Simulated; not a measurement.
All numbers below come from DFT PBE, scalar-relativistic, plane waves, PAW. Cutoff 420 eV, Γ-centred meshes of about 0.25 Å⁻¹ or finer for metals and 0.3 Å⁻¹ for insulators (2π included), Gaussian smearing. No spin polarisation.

This relaxed Ge₂Pt₃ cell comes from a structure search over trial cells.

```
CELL_PARAMETERS angstrom
3.62665 0.00000 0.00000
0.00000 3.62665 0.00000
0.00000 0.00000 6.46822
ATOMIC_POSITIONS crystal
Ge 0.50000 0.00000 0.25395
Ge 0.00000 0.50000 0.74604
Pt 0.00000 0.00000 0.00000
Pt 0.50000 0.00000 0.63713
Pt 0.00000 0.50000 0.36287
```

Question: Does it survive phonon and random-displacement tests?

Answer: As far as tested, yes. The phonons on a 2×2×1 q mesh of the computed 5-atom cell show no imaginary mode. (Phonon run: 8×8×6 k mesh, Gaussian smearing of 0.10 eV.) After random moves of the atoms it relaxes back. The optical modes at Γ run from 56 to 257 cm⁻¹, and the highest mode on the mesh lies at 260 cm⁻¹. Ge is surrounded by 3 Pt at 2.45–2.48 Å and 4 Pt at 2.66 Å; Pt on a site of symmetry -4m2 has 4 Ge at 2.45 Å and 4 Pt at 2.97 Å; Pt on a site of symmetry 2mm has 1 Ge at 2.48 Å, 4 Ge at 2.66 Å and 6 Pt at 2.97–3.12 Å. The phonon run warned that its eigensolver hadn't fully converged.

These runs have no spin–orbit coupling, which can matter for Pt. Phonons of metals hang on the k mesh and the smearing.

Wall time of the runs, where recorded: PBE cell relaxation (5 atoms), 3.3 min on one thread; PBE phonon run, 15 min on 3 threads. They ran on Intel Xeon at 2.5 GHz (Skylake/Cascade Lake). This isn't a like-for-like benchmark. The hosts were shared, so the times are rough. The program was a development build.
